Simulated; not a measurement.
# HfF4: what a guessed cell relaxes into, part 2 of 2

Where does this trial cell of HfF4 go when cell and atoms are let free?

DFT PBE+D3(BJ), scalar-relativistic, plane waves, PAW.

## Step 4: Final relaxation

The end of the coarse run is made exact in the group found at a tolerance of 0.06 Å and reduced to its primitive cell.

Input file input.yaml:

```yaml
crystal:
  lattice:
    - [3.5641062297, 0.0, 0.0]
    - [0.0, 3.5641062297, 0.0]
    - [0.0, 0.0, 5.3360275366]
  atoms:
    - { symbol: Hf, position: [0.5, 0.5, 0.0] }
    - { symbol: F, position: [0.5, 0.0, 0.2186822885] }
    - { symbol: F, position: [0.0, 0.5, 0.7813177115] }
    - { symbol: F, position: [0.5, 0.0, 0.7813177115] }
    - { symbol: F, position: [0.0, 0.5, 0.2186822885] }
basis:
  ecutwfc: 420
kpoints:
  mp_grid: { grid: [6, 6, 4] }
hamiltonian:
  xc: pbe
  dispersion: d3bj
scf:
  occupations: { method: gaussian, width: 0.02 }
output:
  forces: true
  stress: true
  eigenvalues: true
relax:
  adjacent_minimum: "off"
  f_tol: 0.01
  max_steps: 80
  cell: { stress_tol: 0.05 }
```

The run is started by

```sh
dft run input.yaml --threads 1 --pin off --max-ram 2048MiB --backend cpu --events-out ev --progress --plain --runs-dir out
```

Log, shortened:

```text
Warning: RAYON_NUM_THREADS=1 ignored (pool sized by the plan → 1); use --threads N
[...]
Pseudopotentials: kind: paw
Pseudopotential: Hf, paw, valence charge 26, recommended cutoff 420 eV (normal), Hf.paw
Pseudopotential: F, paw, valence charge 7, recommended cutoff 420 eV (normal), F.paw
Functional definition: PBE
[...]
Crystal: 5 atoms, lattice volume = 67.783 Å³
Basis set: ecut = 420 eV, 1293 PW (Γ), exchange–correlation on 48×48×72 points (8 copies of the dense FFT grid, shifted against one another)
Bands: 33, of which v1, the nominal top of the filled ones, is band 27 counted from 1 (26 counted from 0)
Symmetry: 16 space group operations
Space group: P4/mmm (ITA 123), of the structure as read, at distance tolerance 4.1e-5 Å
k-points: 30 of 144
[...]
SCF iter   1: F=—  HF=-18962.137106 eV  |F-HF|=—  |Δ(HF+E_count)|=         —  Δρ=3.22e-3  dr2=8.11e-3  ethr=1.77e-3  ⟨swp⟩=6.1  Hψ=3659  notcnv=0
[...]
        0.000000       0.015174       0.000000
        0.000000       0.000000       0.038247
  P = ⅓ Tr σ = 0.0229 GPa (0.229 kbar)
--- Band table (eV; the first three rows and the last of 30) ---
[...]
--- Relaxed structure (3 steps of the walk, 3 accepted, 2 SCFs on fresh bases) ---
  F+E_penalty+E_count = -18962.13785898 eV   max|allowed force component| = 2.371e-4 eV/Å   (the final SCF, on the basis selected at the relaxed cell)
  cell:  # Å, volume = 68.2436 Å³
    - [3.5637903502758075, -2.6304983734004668e-36, 0.0]
    - [-2.6304983734004668e-36, 3.5637903502758075, 0.0]
    - [0.0, 0.0, 5.373254398873698]
  atoms:
    - { symbol: Hf, position: [0.49999999999999994, 0.49999999999999994, 3.250964250237237e-20] }
    - { symbol: F, position: [0.49999999999999994, 6.754603469511858e-37, 0.21723393945781527] }
    - { symbol: F, position: [6.079143122560671e-36, 0.49999999999999994, 0.7827660605421844] }
    - { symbol: F, position: [0.49999999999999994, -5.910278035822876e-37, 0.7827660605421844] }
    - { symbol: F, position: [6.501305839405163e-36, 0.49999999999999994, 0.21723393945781527] }
```

Wall time 13 s (1 thread of Intel Xeon 6975P-C (Granite Rapids), shared host); peak memory 0.48 GiB.

Step by step:

```csv
step,energy from step 1 (eV/cell),largest force component (eV/Å),pressure (GPa),volume (Å³)
1,0.0000,0.0009,0.06,67.78
2,0.0013,0.0015,0.00,68.11
3,-0.0002,0.0017,0.05,68.11
4,0.0004,0.0003,0.01,68.24
5,-0.0003,0.0002,0.02,68.24
```

Step 1 is the start. Steps 3, 5 each repeat the geometry before them on a plane-wave basis chosen anew, so the energy can jump there without any move. The walk judges its steps with a correction for the finite basis (Pulay term) that this column leaves out, so accepted steps can climb here and lower ones be refused.

|  | before | after | change |
| --- | --- | --- | --- |
| a (Å) | 3.564 | 3.564 | 0.0 % |
| b (Å) | 3.564 | 3.564 | 0.0 % |
| c (Å) | 5.336 | 5.373 | +0.7 % |
| volume (Å³/atom) | 13.56 | 13.65 | +0.7 % |
| shortest distance (Å) | 2.130 | 2.130 | 0.0 % |
| space group (0.01 Å) | P4/mmm | P4/mmm | same |

The run keeps the 16 symmetry operations of the start, so it could not have lowered the symmetry.

## Step 5: Summary of results

What follows sums up all 2 parts. Changes of volume or cell count from the first structure of part 1.

| quantity | value |
| --- | --- |
| symmetry at the end (tolerance 0.02 Å) | space group P4/mmm (No. 123) |
| conventional cell | a = 3.564 Å, b = 3.564 Å, c = 5.373 Å, α = 90.00°, β = 90.00°, γ = 90.00° |
| volume | 13.65 Å³/atom |
| energy over the elements (uncorrected; H, N, O, F and Cl as molecules) | -3.59 eV/atom |
| gap on the mesh | 5.67 eV |

The space group P4/mmm (No. 123) is kept, and the volume per atom grows by 14.3 % from the first guess. A negative formation energy is needed for stability but isn't enough; other structures and compounds were not set against it here. No finished test with a distortion of lower symmetry is shown, so the end may be a saddle point. Spin-orbit coupling is left out, which matters for the bands of Hf.
